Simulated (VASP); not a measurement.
Rh (an interface model):

```
CELL_PARAMETERS angstrom
2.70764 0.00000 0.00000
-1.35382 2.34488 0.00000
0.00000 0.00000 26.54917
ATOMIC_POSITIONS crystal
Rh 0.00000 0.00000 0.00000
Rh 0.33333 0.66667 0.08356
Rh 0.66667 0.33333 0.16659
Rh 0.00000 0.00000 0.25000
Rh 0.33333 0.66667 0.33341
Rh 0.66667 0.33333 0.41644
Rh 0.00000 0.00000 0.50000
Rh 0.66667 0.33333 0.58356
Rh 0.33333 0.66667 0.66659
Rh 0.00000 0.00000 0.75000
Rh 0.66667 0.33333 0.83341
Rh 0.33333 0.66667 0.91644
```

The cell was built by a generator and needn't be a form met in nature.

Base run:

| Property | Result |
| --- | --- |
| Program | VASP 6.6.1 |
| Functional | PBE |
| Potentials or basis | VASP PAW PBE potentials, release 64 (Rh_pv) |
| Cutoff | 520 eV |
| k mesh | 20 × 20 × 3 |
| Occupations | methfessel-paxton, width 0.1 eV |
| Spin | no spin polarisation |

Its results: band gap on the k mesh none (metal or under the smearing width); pressure 0.1 GPa; largest force 0.009 eV/Å.

Task: The run is repeated on the same cell with these changes: dispersion from none to D3(BJ). What comes out?

Result: Band gap on the k mesh none (metal or under the smearing width); pressure -7.4 GPa; largest force 0.009 eV/Å.

Dispersion adds attraction, which lowers the pressure at fixed volume and, as a term added to the energy, leaves the levels alone.

Not every run made on this cell is shown here.

Wall time of the runs with 12 atoms in the input: PBE single point, 7.5 min; PBE+D3(BJ) single point, 7.5 min. They ran on 4 MPI ranks of Intel Xeon Platinum 8375C (Ice Lake). Launch command: `mpirun -np 4 vasp_std > vasp.out`. Each time covers all that its run computed. The hosts were shared with other jobs, which can slow a run.
